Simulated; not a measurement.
## Settings compared: YbBi2ClO4

Launch command:

```bash
dft run input.yaml --threads 1 --pin off --max-ram 2560MiB --backend cpu --events-out ev --progress --plain --runs-dir out
```

Input:

```yaml
crystal:
  lattice:
    - [3.831511, -0.028398, -0.033104]
    - [-0.028398, 3.733805, -0.142407]
    - [-0.076604, -0.329533, 8.93658]
  atoms:
    - { symbol: Cl, position: [0.0022, 0.00032, 0.497689] }
    - { symbol: Bi, position: [0.48159, 0.547105, 0.71097] }
    - { symbol: Bi, position: [0.54158, 0.538864, 0.281807] }
    - { symbol: O, position: [0.504846, 0.042638, 0.867713] }
    - { symbol: O, position: [0.014017, 0.547405, 0.85562] }
    - { symbol: O, position: [0.484145, 0.012285, 0.115782] }
    - { symbol: O, position: [0.029358, 0.491036, 0.146204] }
    - { symbol: Yb, position: [0.974825, 0.021276, 0.003682], spin: 0.8 }
kpoints:
  mp_grid: { grid: [5, 5, 2], shift: [0.5, 0.5, 0.0] }
magnetization:
  spin_polarized: true
scf:
  occupations: { method: fermi_dirac }
hamiltonian:
  pseudopotentials: { kind: paw }
  xc: pbe
basis:
  ecutwfc: 420
output:
  forces: true
  stress: true
  eigenvalues: true
```

Origin of the cell: a strained cell with displaced atoms, so it need not be a known compound.

The smearing width isn't typed, so it takes its default of 0.1 eV.

Output of this run (shortened):

```
Pseudopotentials: kind: paw
Pseudopotential: Cl, paw, valence charge 7, recommended cutoff 420 eV (normal), Cl.paw
Pseudopotential: Bi, paw, valence charge 15, recommended cutoff 420 eV (normal), Bi.paw
Pseudopotential: O, paw, valence charge 6, recommended cutoff 420 eV (normal), O.paw
Pseudopotential: Yb, paw, valence charge 24, recommended cutoff 420 eV (normal), Yb.paw
Functional definition: PBE
  exchange = pbe_x(kappa = kappa, mu = beta*pi^2/3)
  correlation = pbe_c(beta = beta)
Crystal: 8 atoms, lattice volume = 127.651 Å³
Basis set: ecut = 420 eV, 2489 PW (Γ), exchange–correlation on 54×50×120 points (8 copies of the dense FFT grid, shifted against one another)
Bands: 52, of which v1, the nominal top of the filled ones, is band 43 counted from 1 (42 counted from 0)
Symmetry: 1 space group operations
[… 12 lines left out …]
Initial density: superposition of atomic densities (chi_scale 0.1, normalization cell, long waves of neutral atoms (reshape's long-wave potential 2.66 eV rms, cloud 2.14 Å wide))
Starting moments: Σ|m| = 0.8 μB on 1 of 8 sites
Functional: x = pbe(κ = 0.804, μ = 0.219515), c = pbe(β = 0.066725)
SCF iter   1: F=—  HF=-41941.719440 eV  Δρ=7.05e-2  dr2=1.84e1  dr2_m=4.01e-1  M=0.884 μB ∫|m|=0.908 μB
SCF iter   2: F=—  HF=-41941.139917 eV  Δρ=3.16e-2  dr2=4.38e0  dr2_m=1.47e-1  M=0.975 μB ∫|m|=0.975 μB  defer=168
SCF iter   3: F=—  HF=-41940.395911 eV  Δρ=2.53e-2  dr2=2.07e0  dr2_m=8.25e-2  M=0.994 μB ∫|m|=1.000 μB  defer=159
SCF iter   4: F=—  HF=-41940.141329 eV  Δρ=8.24e-3  dr2=3.95e-1  dr2_m=7.52e-3  M=0.997 μB ∫|m|=1.015 μB  defer=134
SCF iter   5: F=—  HF=-41940.072950 eV  Δρ=3.65e-3  dr2=1.20e-1  dr2_m=3.99e-4  M=0.998 μB ∫|m|=1.026 μB  defer=110
[… 9 lines left out …]
SCF iter  15: F=—  HF=-41940.076732 eV  Δρ=1.62e-5  dr2=1.09e-6  dr2_m=1.89e-8  M=0.995 μB ∫|m|=1.025 μB  defer=110
SCF iter  16: F=—  HF=-41940.076732 eV  Δρ=7.56e-6  dr2=4.56e-7  dr2_m=4.72e-9  M=0.995 μB ∫|m|=1.025 μB  defer=110
SCF iter  17: F=—  HF=-41940.076732 eV  Δρ=4.76e-6  dr2=1.68e-7  dr2_m=2.47e-9  M=0.995 μB ∫|m|=1.025 μB  defer=110
SCF iter  18: F=—  HF=-41940.076732 eV  Δρ=3.66e-6  dr2=1.13e-7  dr2_m=2.43e-10  M=0.995 μB ∫|m|=1.025 μB  defer=110
SCF iter  19: F=-41940.076732 eV  HF=-41940.076732 eV  Δρ=1.07e-6  dr2=2.44e-8  dr2_m=1.52e-10  M=0.995 μB ∫|m|=1.025 μB
SCF 1 converged in 19 iterations: F = -41940.076732 eV  dr2 = 2.44e-8
SCF converged after 19 iterations
Magnetization: 0.9945 μB (42.9973 up, 42.0027 down)
Absolute magnetization: 1.0251 μB (∫|ρ↑−ρ↓|, with the PAW one-centre terms)
Spin contamination: 0.0024 ħ² per cell (⟨S²⟩ above its minimum at these occupations)
Per-site moments (μB) at R_I (Å): [(0.000381, 1.245226), (-0.000515, 0.918832), (-0.000725, 0.926978), (0.050321, 0.891670), (0.038975, 0.882282), (0.039637, 0.885500), (0.028268, 0.864745), (0.834487, 0.864745)]
Free energy (F): -41940.076732 eV
Harris-Foulkes:  -41940.076732 eV  (|F-HF|=1.79e-8)
Internal energy: -41939.952831 eV  (E = F + TS)
E sigma→0 (E₀):  -41940.014781 eV
Entropy (-TS):   -0.123901 eV (-15.488 meV/atom)
Fermi energy:    11.356204 eV
--- Per-component energies (eV) ---
  E_band       = -76.700238
  E_kinetic    = 1843.723415
  E_local      = -13302.771333  (includes V_loc(G=0)·N_el)
  E_nonlocal   = 1853.932614
  E_hartree    = 5546.048174
  E_xc         = -880.611145
  E_vxc        = -1006.746034  (∫ρ·V_xc dr)
  E_paw        = -29947.512017  (= ΣΔE_a)
  E_vpaw       = -556.950178  (= ΣTr[D̂ρ^β])
  E_aug_tail   = 0.008920  (compensation charges beyond the density's cutoff)
  E_ewald      = -7052.771457
  E_smearing   = -0.123901  (= −TS)
  Σ components = -41940.076732   (vs F -41940.076732, Δ=0.00e0)
[… 4 lines left out …]
  atom   4  O     -0.688792     0.442621    -3.614609
  atom   5  O     -0.350676    -1.242546    -2.370577
  atom   6  O      0.888486    -0.650608     4.316342
  atom   7  O     -0.785839     1.969913     2.485698
  atom   8  Yb     1.094453    -0.277089    -1.282829
  max |Σ_I F_I| component: 6.07e-5 eV/Å
--- Stress (GPa, compression-positive) ---
       10.709063       1.337666       0.253832
        1.337665       8.374625       5.716955
        0.253832       5.716957       5.572620
  P = ⅓ Tr σ = 8.2188 GPa (82.188 kbar)
```

The same input was run again with these changes:

1. `scf.mixing.algorithm` default → msr1; `scf.mixing.beta` default → 0.2
2. `kpoints.mp_grid.grid` [5, 5, 2] → [8, 8, 3]
3. `accuracy` default → medium
4. `scf.occupations.method` fermi_dirac → tetrahedron_uncorrected; `basis.ecutrho_ratio` default → 4

```csv
run,end,SCF iterations,P (GPa),max force component (eV/Å),moment (μB),ΔE(σ→0) (meV/atom)
base,converged,19,8.22,4.316,0.99,0
1,converged,19,8.22,4.316,0.99,0.00
2,converged,19,8.20,4.300,1.00,-0.64
3,converged,19,8.22,4.316,0.99,0.00
4,converged,35,8.16,4.319,1.00,-0.88
```

Energies are compared only where functional, datasets, charge and starting cell are the same.

Caveats of the base run: f shells without a U or exact exchange are poorly placed; no spin-orbit coupling, though heavy elements are present; one start, so the magnetic state may not be the lowest; the k mesh is coarse if the cell is a metal.

The base run ran for 62 s on 1 thread of AMD EPYC 7R43 64-Core Processor (Zen 3), on a shared host, peak memory 0.6 GiB, from the program's own first density.
